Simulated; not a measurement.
**Property card for Ga2O3**

Theory: DFT PBE, scalar-relativistic, plane waves, PAW.

Plane waves to 420 eV, a k mesh through Γ of 10×6×4 on the computed 10-atom cell and Gaussian smearing (0.02 eV); no spin polarisation.

The structure is relaxed at this level of theory with its symmetry kept, and needn't be the ground state of this composition.

```cif
data_structure
_symmetry_space_group_name_H-M 'P 1'
_symmetry_Int_Tables_number 1
_cell_length_a 3.0467
_cell_length_b 5.3007
_cell_length_c 7.5708
_cell_angle_alpha 91.074
_cell_angle_beta 90.258
_cell_angle_gamma 90.051
_cell_volume 122.24
loop_
_atom_site_label
_atom_site_type_symbol
_atom_site_fract_x
_atom_site_fract_y
_atom_site_fract_z
_atom_site_occupancy
Ga1 Ga 0.28987 0.91202 0.18998 1
Ga2 Ga 0.71201 0.41202 0.19039 1
Ga3 Ga 0.71013 0.08798 0.81002 1
Ga4 Ga 0.28799 0.58798 0.80961 1
O1 O 0.35101 0.24988 0.99987 1
O2 O 0.64899 0.75012 0.00013 1
O3 O 0.20661 0.91963 0.71558 1
O4 O 0.78887 0.41958 0.71552 1
O5 O 0.79339 0.08037 0.28442 1
O6 O 0.21113 0.58042 0.28448 1
```

* Space group: P-1 (No. 2)
* Volume per atom: 12.22 Å³
* Formation energy from the elements' standard states (uncorrected): -1.683 eV/atom
* Kohn–Sham band gap: 2.45 eV
* Orbital (Löwdin) character of the top 1 eV of the valence band: O 2p 95 %
* Orbital (Löwdin) character of the lowest 1 eV of the conduction band: Ga 4s 45 %, O 2p 24 %, O 2s 23 %
* Bader charge by site (e): Ga (2 in the cell) 1.85, Ga (2 in the cell) 1.85, O (2 in the cell) -1.29, O (2 in the cell) -1.21, O (2 in the cell) -1.21

The cell holds layers, chains or molecules and no dispersion correction was added, so their binding is poorly described.

The cell was found from a structure generator's guess, not taken from experiment. Kohn–Sham gaps at this level usually fall short of measured ones. Löwdin shares on free-atom orbitals overweight diffuse shells in the empty bands.

Wall-clock times with 10 atoms in the input, where recorded: PBE cell relaxation, 4.1 min; PBE single point, 4.9 min. They ran on one thread of AMD EPYC 7B13 (Zen 3). Launch command: `dft run input.yaml --threads 1 --pin off --max-ram 2560MiB --backend cpu --events-out ev --progress --plain --runs-dir out`. Each time covers all that its run computed. The hosts were shared, so the times are rough. The program was a development build.
